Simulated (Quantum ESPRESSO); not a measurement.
Crystal: HfTeF2.

```xyz
4
Lattice="2.8744 -4.3146 0.0000 2.8744 4.3146 0.0000 -0.4831 0.0000 3.8433" Properties=species:S:1:pos:R:3 pbc="T T T"
Hf   -0.2415    0.0000    1.9217
Te    2.6328    0.0000    1.9217
F     2.6328   -2.1173    1.9217
F     2.6328    2.1173    1.9217
```

The cell was built by a generator and needn't be a form met in nature.

| Quantity | Value |
| --- | --- |
| Program | Quantum ESPRESSO 7.5 |
| Task | relaxation of cell and atoms |
| Functional | PBE |
| Dispersion | D3 |
| Potentials or basis | GBRV 1.5 PBE |
| Cutoff | 612 eV |
| Density cutoff | 4898 eV |
| k mesh | 3 × 3 × 4 |
| Occupations | cold, width 0.2 eV |
| Spin | no spin polarisation |

At the start: pressure -1.4 GPa; volume 23.83 Å³/atom.

How do energy, volume and symmetry change on relaxing?

Over 30 steps the energy falls by 822.7 meV/atom and the volume is 21.87 Å³/atom (-8.2 %); space group C2/m (No. 12, to 0.05 Å).

The path:
| step | energy change (eV) | largest force (eV/Å) | pressure (GPa) | volume (Å³) |
| --- | --- | --- | --- | --- |
| 1 | 0.0000 | 3.1662 | -1.37 | 95.33 |
| 2 | -0.2712 | 2.7615 | -1.57 | 95.12 |
| 3 | -1.0269 | 0.5461 | 3.18 | 93.92 |
| 4 | -1.1423 | 0.6779 | 5.61 | 94.14 |
| 5 | -1.4392 | 1.2158 | 5.44 | 95.69 |
| 6 | -1.8799 | 1.3091 | 3.67 | 98.43 |
| 7 | -2.2010 | 0.7911 | 1.39 | 101.24 |
| 8 | -2.3863 | 0.3001 | -0.25 | 103.98 |
| 9 | -2.4824 | 0.1552 | -0.71 | 106.55 |
| 10 | -2.5329 | 0.0671 | -0.72 | 108.74 |
| 11 | -2.5578 | 0.0618 | -0.35 | 110.63 |
| 12 | -2.5664 | 0.0685 | -0.49 | 111.12 |
| 13 | -2.5832 | 0.0822 | -0.47 | 111.29 |
| 14 | -2.6241 | 0.2779 | -1.18 | 109.95 |
| 15 | -2.7075 | 0.1920 | -2.03 | 105.25 |
| 16 | -2.7594 | 0.0908 | -2.62 | 101.13 |
| 17 | -2.7897 | 0.1095 | -2.52 | 96.78 |
| 18 | -2.8226 | 0.1517 | -2.29 | 95.59 |
| 19 | -2.9857 | 0.1885 | -1.18 | 90.37 |
| 20 | -3.1344 | 0.1791 | 0.33 | 85.32 |
| 21 | -3.1973 | 0.1441 | 2.74 | 80.87 |
| 22 | -3.2334 | 0.0794 | 1.09 | 83.62 |
| 23 | -3.2580 | 0.1721 | 0.78 | 83.31 |
| 24 | -3.2651 | 0.0860 | 1.18 | 83.15 |
| 25 | -3.2691 | 0.0123 | 1.39 | 83.06 |
| 26 | -3.2754 | 0.1333 | 1.59 | 83.51 |
| 27 | -3.2837 | 0.1996 | 1.27 | 84.76 |
| 28 | -3.2894 | 0.1296 | 0.58 | 86.41 |
| 29 | -3.2907 | 0.0314 | 0.10 | 87.32 |
| 30 | -3.2907 | 0.0038 | 0.01 | 87.47 |

Final structure:
```cif
data_structure
_symmetry_space_group_name_H-M 'P 1'
_symmetry_Int_Tables_number 1
_cell_length_a 6.0668
_cell_length_b 6.0668
_cell_length_c 3.2980
_cell_angle_alpha 104.723
_cell_angle_beta 104.723
_cell_angle_gamma 122.132
_cell_volume 87.47
loop_
_atom_site_label
_atom_site_type_symbol
_atom_site_fract_x
_atom_site_fract_y
_atom_site_fract_z
_atom_site_occupancy
Hf1 Hf 0.00000 0.00000 0.50000 1
Te1 Te 0.50000 0.50000 0.50000 1
F1 F 0.81869 0.18131 0.50000 1
F2 F 0.18131 0.81869 0.50000 1
```

Caveat: the k mesh is coarse (spacing up to 0.44 Å⁻¹), so the values aren't converged.

The PBE+D3 cell relaxation behind this (4 atoms in its input) took 23 min on one thread of Intel Xeon Platinum 8488C (Sapphire Rapids). The host was shared with other jobs, which can slow a run.
